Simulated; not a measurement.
Ga₆GeTe polymorphs, one row open

Computed with DFT PBE, scalar-relativistic, plane waves, PAW. All cells share a 420 eV cutoff and Γ-centred k meshes spaced at most about 0.3 Å⁻¹ (about 0.25 or finer for metals, 2π included). No spin polarisation.

All energies are static (0 K, no zero-point motion). Rows are sorted by volume; energies count from the lowest form computed. Coordination counts Ga atoms around Ge and Te (those within 1.25 times the shortest such distance or 1.15 times the sum of covalent radii, 1.27 where that leaves under three; the shortest distance is added where it exceeds 1.18 times the sum of covalent radii).

```csv
row,form,source,atoms,coordination,V (Å³/atom),gap on mesh (eV),ΔE (meV/atom)
1,P4/mmm,invented,8,"Ge 12 from 3.0 Å, Te 12",21.2,0,39
2,P4/mmm,invented,8,"Ge 12 from 3.0 Å, Te 12",21.3,0,33
3,P-6m2,invented,8,"Ge 12 from 3.1 Å, Te 12",21.4,0,?
4,R-3,invented,8,"Ge 6, Te 6",21.7,0,32
5,P1,invented,8,"Ge 8, Te 8",22.0,0,0
```

The cell of row 3:

```yaml
crystal:
  lattice:
    - [6.12742, 0.00000, 0.00000]
    - [-3.06371, 5.30650, 0.00000]
    - [0.00000, 0.00000, 5.26606]
  atoms:
    - { symbol: Ga, position: [0.32919, 0.16460, 0.50000] }
    - { symbol: Ga, position: [0.83540, 0.16460, 0.50000] }
    - { symbol: Ga, position: [0.83540, 0.67081, 0.50000] }
    - { symbol: Ga, position: [0.99481, 0.49740, 0.00000] }
    - { symbol: Ga, position: [0.50260, 0.49740, 0.00000] }
    - { symbol: Ga, position: [0.50260, 0.00519, 0.00000] }
    - { symbol: Ge, position: [0.00000, 0.00000, 0.00000] }
    - { symbol: Te, position: [0.33333, 0.66667, 0.50000] }
```

Question: Estimate the missing energy, and say where the row ranks.

Answer: 59 meV/atom, which puts it above row 1, the highest in the table. Counting Ga atoms around Ge and Te, row 3 has Ge 12 from 3.1 Å, Te 12 and the lowest form (row 5) has Ge 8, Te 8.

An observed structure of this formula, if there is one, may be missing.

For metals, differences of a few meV/atom aren't resolved. These runs have no spin–orbit coupling, which can matter for Te. Cells relaxed within their symmetry can be saddle points. Some structure types and database cells were kept out of the candidates from the start, so a known form may be missing.
